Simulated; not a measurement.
Method: DFT PBE, scalar-relativistic, plane waves, PAW. All cells share a 420 eV cutoff and Γ-centred k meshes spaced at most about 0.3 Å⁻¹ (about 0.25 or finer for metals, 2π included). No spin polarisation.

All energies are static (0 K, no zero-point motion).

Problem. Order these relaxed structures of AlH5 by energy, lowest first, with the energy over the lowest of them.
1.

```xyz
6
Lattice="3.0838 0.0000 0.0000 -1.5419 2.6706 0.0000 0.0000 0.0000 5.0754" Properties=species:S:1:pos:R:3 pbc="T T T"
Al    0.0000    0.0000    0.0000
H     0.0000    1.7804    2.5377
H    -0.9573    2.3331    2.5377
H     0.0000    0.6750    2.5377
H     0.9573    2.3331    2.5377
H     1.5419    0.8902    2.5377
```

2.

```xyz
12
Lattice="4.0040 0.0000 0.0000 0.2746 7.1166 0.0000 0.3173 0.1821 7.8471" Properties=species:S:1:pos:R:3 pbc="T T T"
Al    2.4347    6.4768    1.8035
Al    0.8276    0.3897    7.6975
H     1.1428    5.1952    4.9922
H     3.3216    3.2794    0.3809
H     1.1370    0.8500    1.2883
H     3.2305    2.3858    3.6956
H     1.4094    5.8352    0.3640
H     3.1094    3.1035    3.5071
H     1.0657    4.6512    5.5058
H     3.5505    3.3350    7.4918
H     2.8778    0.0548    0.1759
H     1.0331    1.0273    6.2562
```

3.

```xyz
12
Lattice="3.5127 0.0000 0.0000 -0.0128 3.5238 0.0000 -0.0005 -0.0051 7.0166" Properties=species:S:1:pos:R:3 pbc="T T T"
Al    1.7177    1.7800    1.7542
Al    1.7818    1.7388    5.2624
H     3.4873    1.7577    1.7551
H     0.0121    1.7611    5.2615
H     1.7653    0.0105    1.7529
H     1.7342    3.5082    5.2637
H     3.2613    0.1111    0.2540
H     3.2882    0.1527    3.2519
H     1.7500    1.7619    0.0000
H     1.7497    1.7594    3.5083
H     0.2381    3.4077    6.7626
H     0.2112    3.3660    3.7647
```

4.

```xyz
6
Lattice="0.0000 2.4653 2.4653 2.4653 0.0000 2.4653 2.4653 2.4653 0.0000" Properties=species:S:1:pos:R:3 pbc="T T T"
Al    0.0000    0.0000    0.0000
H     3.0616    1.8690    3.0616
H     3.0616    3.0616    1.8690
H     1.8690    1.8690    1.8690
H     1.8690    3.0616    3.0616
H     3.6979    3.6979    3.6979
```

Solution. 3 (0 meV/atom), 2 (62 meV/atom), 4 (782 meV/atom), 1 (823 meV/atom). Forms: cell 3 P-1; cell 2 P1; cell 4 F-43m; cell 1 P-6m2. Counting H atoms around Al (those within 1.25 times the shortest such distance or 1.15 times the sum of covalent radii; a plus sign parts nearer from farther groups; the shortest distance is added where it exceeds 1.18 times the sum of covalent radii; a slash parts the counts of unlike sites): cell 3 has Al 6; cell 2 has Al 3/4; cell 4 has Al 16; cell 1 has Al 6+12 from 2.6 Å. Cell 3 holds H–H pairs as short as in free H₂ molecules (shortest 0.75 Å); cell 2 holds H–H pairs as short as in free H₂ molecules (shortest 0.75 Å) (bonds between like non-metal atoms; other contacts aren't counted). Origin: cell 1 and cell 4, invented; cell 2 and cell 3, each invented, then shaken at random and relaxed again. Even the lowest of the cells shown lies +0.08 eV/atom against the elements.

No dispersion correction is applied, so the spacing and binding between layers, chains or molecules are poorly described (P1, P-6m2), and this can change margins and order among such cells. With hydrogen, zero-point motion can shift such differences by 10 meV/atom or more. Cells relaxed within their symmetry can be saddle points. Some types were kept out of the candidates beforehand, so the set may lack a known form.
